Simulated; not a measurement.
This input for OsSb2 in the CdI2-type structure was spoiled on purpose:

```yaml
crystal:
  lattice:
    - [3.70907701142, 0.0, 0.0]
    - [-1.85453850571, 3.212154916483, 0.0]
    - [0.0, 0.0, 5.8888505007]
  atoms:
    - { symbol: Os, position: [0.0, 0.0, 0.0] }
    - { symbol: Sb, position: [0.3333333333333, 0.6666666666667, 0.2743694189] }
    - { symbol: Sb, position: [0.6666666666667, 0.3333333333333, 0.7256305811] }
basis:
  ecutwfc: 420
  ecutrho_ratio: 4
kpoints:
  mp_grid: { grid: [10, 10, 6] }
hamiltonian:
  xc: pbe
scf:
  occupations: { method: gaussian, width: 0.05 }
  max_iter: 50
output:
  forces: true
  stress: true
ENCUT: 60
```

Launched as:
```sh
dft run input.yaml --threads 2 --pin off --max-ram 2662MiB --backend cpu --events-out ev --progress --plain --runs-dir out
```

What is wrong with it?

A keyword of another program. Against the sound input: ENCUT: 60 (the cap on iterations is only a precaution).

What the program printed:

```
Error: YAML parse error: error: line 23 column 1: unknown field `ENCUT`, expected one of crystal, accuracy, basis, kpoints, hamiltonian, magnetization, projection, total_charge, correlation, batch, efield, external_charges, scf, relax, neb, saddle, md, ramp, phonons, dielectric, real_time, elastic, magnetic_configurations, gw, evaluate, workflow, output, checkpoint, execution
  --> <input>:23:1
   |
```

The input was refused before any iteration. It ran for 0.02 s on 2 threads of Arm Neoverse V1, with other jobs on the host, peak memory 0.022 GiB. The run before the change (PBE, 420 eV, 10×10×6 mesh) gave:

```tsv
run	P (GPa)	gap on the mesh (eV)	cell moment (μB)	largest force component (eV/Å)
sound	0.0	metal	–	0.000
```

This is a trial structure; measured cells of the compound in the Crystallography Open Database are in space group Pnnm.
